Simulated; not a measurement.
# TiS (NiAs type): equation of state

An exercise on one series of results from a longer session: the logs are not shown, and one member is left open.

Program: an electronic-structure code. Level of theory: DFT PBEsol, scalar-relativistic, plane waves, PAW. These are calculated values, not measurements.

1 further run of the same task is left out (it didn't finish).

## The system as given

It takes space group P6_3/mmc (No. 194, hexagonal). Conventional cell: a = 3.205 Å, b = 3.205 Å, c = 6.413 Å, α = 90.00°, β = 90.00°, γ = 120.00°. Ti (site symmetry -3m) has 6 S at 2.45 Å as nearest neighbours. Around S (site symmetry -6m2) lie 6 Ti at 2.45 Å.

As a file:

```
Ti S
1.0
     3.20476    0.00000    0.00000
    -1.60238    2.77541    0.00000
     0.00000    0.00000    6.41268
Ti S
2 2
Cartesian
  0.0000 0.0000 0.0000
  0.0000 0.0000 3.2063
  0.0000 1.8503 1.6032
  1.6024 0.9251 4.8095
```

An earlier run at PBEsol left this cell at 14.259 Å³/atom and 0.00 GPa (12×12×6 mesh).

Volume factors to run: 0.980, 1.020, 0.960, 1.040.

The first run:

input.yaml

```yaml
crystal:
  lattice:
    - [3.1832553259, 0.0, 0.0]
    - [-1.591627663, 2.756779979, 0.0]
    - [0.0, 0.0, 6.3696390383]
  atoms:
    - { symbol: Ti, position: [0.0, 0.0, 0.0], spin: 0.05 }
    - { symbol: Ti, position: [0.0, 0.0, 0.5], spin: 0.05 }
    - { symbol: S, position: [0.3333333333, 0.6666666667, 0.25] }
    - { symbol: S, position: [0.6666666667, 0.3333333333, 0.75] }
basis:
  ecutwfc: 420
  ecutrho_ratio: 4
kpoints:
  mp_grid: { grid: [12, 12, 6] }
hamiltonian:
  xc: pbesol
scf:
  occupations: { method: gaussian, width: 0.05 }
output:
  forces: true
  stress: true
  eigenvalues: true
  populations: true
magnetization:
  spin_polarized: true
relax:
  f_tol: 0.01
  max_steps: 40
  cell: { stress_tol: 0.1, fix: [volume] }
```

Among the steps run: Scaling the volume by 0.980; Scaling the volume by 1.020; Volume × 0.960; At 1.040 of the relaxed volume.

One of the session's tables, all rows but one given; the rest of the session is left out.

```
volume (Å³/atom)  energy (meV/atom)  pressure (GPa)
          13.689              11.56            6.78
          13.974               2.77            3.21
          14.259               0.00            0.00
          14.545                  ?               ?
          14.830              10.16           -5.47
```

Estimate the missing values for volume (Å³/atom) = 14.545.

Worked estimate for «energy (meV/atom)». A straight line through the neighbours (14.259, 0.00) and (14.830, 10.16) gives 0.00 + (10.16 − 0.00) × (14.545 − 14.259) / (14.830 − 14.259) = 5.09; a parabola fitted to 3 rows on both sides gives 2.47.

**Answer.** energy (meV/atom): 2.65; pressure (GPa): -2.88. In «energy (meV/atom)» the line misses by +2.44 and the parabola by -0.18.

volume (Å³/atom), energy (meV/atom) and a bar:
```
    13.69       11.6 ##############################
    13.97        2.8 #######
    14.26        0.0 
    14.54        2.6 #######
    14.83       10.2 ##########################
```

Limits of these values: Warnings in the runs' records: seeded moment not kept, stability check not made.

Timing: 5 of the runs behind this (inputs of 4 atoms) needed 18 to 22 s of wall time each (median 22 s), on 4 threads (processor not recorded). The program was a development build.
